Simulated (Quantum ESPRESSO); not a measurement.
# TiTe in Quantum ESPRESSO: the effect of target pressure

The system is TiTe.

```
CELL_PARAMETERS angstrom
0.00000 3.05007 3.05007
3.05007 0.00000 3.05007
3.05007 3.05007 0.00000
ATOMIC_POSITIONS crystal
Ti 0.50000 0.50000 0.50000
Te 0.00000 0.00000 0.00000
```

The cell comes from a database or a generator and needn't be the stable form of this composition.

Alike in all runs:

```yaml
Program: Quantum ESPRESSO 7.5
Task: phonons
Functional: LDA
Potentials_or_basis: GBRV 1.5 LDA
Cutoff: 612 eV
Density_cutoff: 4898 eV
k_mesh: 8 × 8 × 8
Occupations: cold, width 0.2 eV
Spin: no spin polarisation
```

Each run relaxes the cell or the atoms first.

```csv
target pressure,relaxed volume (Å³/atom),highest phonon frequency (cm⁻¹)
0 GPa,21.00,195
10 GPa,19.29,243
25 GPa,17.64,295
50 GPa,15.90,357
80 GPa,?,?
```

Task: What does the run with target pressure 80 GPa give?

Result: Relaxed volume 14.54 Å³/atom; highest phonon frequency 416 cm⁻¹.

Worked out: In Murnaghan's law V^(-B') rises as a straight line in P. The other rows fit best with B' = 3.9, V0 = 21.00 Å³/atom and B0 = 99 GPa, which gives 14.60 Å³/atom at 80 GPa, against the run's 14.54. A parabola through the other rows of the highest phonon frequency, of slope -0.297 cm⁻¹ per GPa there, extrapolates to 377 cm⁻¹, against the run's 416.

Caveats: the volume moved by over 15 % at a fixed basis, so the end points are rough; the cell is more than 3 GPa from zero pressure, which shifts response properties (some runs); the mesh is thin for the phonons of a metal (some runs).

Timing: 5 timed runs behind this (LDA phonon) took 3.7 to 4 min of wall time each (median 3.8 min), on one thread of Intel Xeon Platinum 8375C (Ice Lake). The hosts were shared with other jobs.
